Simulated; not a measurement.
This MoWSe₄ structure is the end of a relaxation. The cell was found from a structure generator's guess, not taken from experiment.

The calculation used an electronic-structure code, DFT PBE, scalar-relativistic, plane waves, PAW. Cutoff 420 eV, Γ-centred mesh, Gaussian smearing, no spin polarisation.

```cif
data_structure
_symmetry_space_group_name_H-M 'P 1'
_symmetry_Int_Tables_number 1
_cell_length_a 3.3213
_cell_length_b 8.1550
_cell_length_c 5.7539
_cell_angle_alpha 90.000
_cell_angle_beta 90.000
_cell_angle_gamma 90.000
_cell_volume 155.84
loop_
_atom_site_label
_atom_site_type_symbol
_atom_site_fract_x
_atom_site_fract_y
_atom_site_fract_z
_atom_site_occupancy
Mo1 Mo 0.50000 0.00000 0.50090 1
W1 W 0.00000 0.00000 0.99901 1
Se1 Se 0.00000 0.20519 0.66660 1
Se2 Se 0.50000 0.20504 0.16678 1
Se3 Se 0.00000 0.79481 0.66660 1
Se4 Se 0.50000 0.79496 0.16678 1
```

Energies over the elements count from the elements' standard structures at the same level, with no fitted energy shifts.

**Question.** What space group does it have?

**Answer.** Pmm2 (No. 25). Conventional cell: a = 3.321 Å, b = 8.155 Å, c = 5.754 Å. Mo is surrounded by 6 Se at 2.54–2.55 Å, 4 W at 3.31–3.33 Å and 2 Mo at 3.32 Å; W has 6 Se at 2.54–2.55 Å, 4 Mo at 3.31–3.33 Å and 2 W at 3.32 Å; Se on its first site is surrounded by 1 W at 2.54 Å and 2 Mo at 2.54 Å; Se on its second site is surrounded by 2 W at 2.55 Å and 1 Mo at 2.55 Å.

**Question.** What is its formation energy per atom?

**Answer.** −0.623 eV/atom. Whether it is stable depends on the other phases of the system, which aren't compared here.

**Question.** Is it a metal?

**Answer.** No, the gap on the 8×4×6 mesh is 1.52 eV.

The last run used an 8×4×6 mesh (in the run's order of axes) for its 6-atom cell and Gaussian smearing of 0.02 eV. Weakly bound directions are ill-defined at this level, which has no dispersion term. Spin–orbit coupling, which can matter for W, is left out. Kohn–Sham gaps at this level usually fall short of measured ones. The reference form of Se is held partly by dispersion forces, which this level lacks. Symmetry constrained the relaxation, so the result can be a saddle point.

Wall time of the runs with 6 atoms in the input, where recorded: PBE single point, 2.4 min; PBE cell relaxation (2 runs), 15 to 35 min each. They ran on one thread of Intel Xeon at 2.5 GHz (Skylake/Cascade Lake). Launch command: `dft run input.yaml --threads 1 --pin off --max-ram 2560MiB --backend cpu --events-out ev --progress --plain --runs-dir out`. Each time covers all that its run computed. The hosts were shared, and the program was a development build.
